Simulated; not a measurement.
All cells below were computed with PBE (plane-wave PAW, no spin polarisation, atoms fixed as given).

Problem. Rank them by pressure, from most stretched to most compressed.
A.
CaZnGeH (420 eV, 10×10×7 mesh on the cell that ran, as a rule the primitive one, fermi-dirac 0.1 eV)
```cif
data_structure
_symmetry_space_group_name_H-M 'P3m1'
_symmetry_Int_Tables_number 156
_cell_length_a 4.0489
_cell_length_b 4.0489
_cell_length_c 4.6815
_cell_angle_alpha 90.000
_cell_angle_beta 90.000
_cell_angle_gamma 120.000
_cell_volume 66.46
loop_
_atom_site_label
_atom_site_type_symbol
_atom_site_symmetry_multiplicity
_atom_site_Wyckoff_symbol
_atom_site_fract_x
_atom_site_fract_y
_atom_site_fract_z
_atom_site_occupancy
Zn1 Zn 1 a 0.00000 0.00000 0.56520 1
H1 H 1 a 0.00000 0.00000 0.92930 1
Ge1 Ge 1 b 0.33333 0.66667 0.42430 1
Ca1 Ca 1 c 0.66667 0.33333 0.00000 1
```
B.
K3GaF6 (420 eV, 5×5×5 mesh on the cell that ran, as a rule the primitive one, fermi-dirac 0.1 eV)
```cif
data_structure
_symmetry_space_group_name_H-M 'Fm-3m'
_symmetry_Int_Tables_number 225
_cell_length_a 9.2865
_cell_length_b 9.2865
_cell_length_c 9.2865
_cell_angle_alpha 90.000
_cell_angle_beta 90.000
_cell_angle_gamma 90.000
_cell_volume 800.85
loop_
_atom_site_label
_atom_site_type_symbol
_atom_site_symmetry_multiplicity
_atom_site_Wyckoff_symbol
_atom_site_fract_x
_atom_site_fract_y
_atom_site_fract_z
_atom_site_occupancy
K1 K 8 c 0.25000 0.25000 0.75000 1
K2 K 4 a 0.00000 0.00000 0.00000 1
Ga1 Ga 4 b 0.50000 0.00000 0.00000 1
F1 F 24 e 0.70350 0.00000 0.00000 1
```
C.
Si2Ag (420 eV, 8×8×5 mesh on the cell that ran, as a rule the primitive one, gaussian 0.1408 eV)
Space group P6_222 (No. 180). a = 4.919 Å, b = 4.919 Å, c = 6.753 Å, α = 90.00°, β = 90.00°, γ = 120.00°
```csv
atom,site,symmetry,x,y,z
Si,6j,..2,0.1670,0.3340,0.5000
Ag,3d,222,0.5000,0.0000,0.5000
```

Solution. B (-0.8 GPa), A (3.6 GPa), C (7.9 GPa).

Origins: K3GaF6, a known structure type with other elements, at an estimated volume; CaZnGeH, a known structure type with other elements, at an estimated volume; Si2Ag, a known structure type with other elements, at an estimated volume.

Cost: 3 timed runs behind this (inputs of 4 to 10 atoms) took 56 s to 2 min of wall time each, on one thread (processor not recorded). The program was a development build.
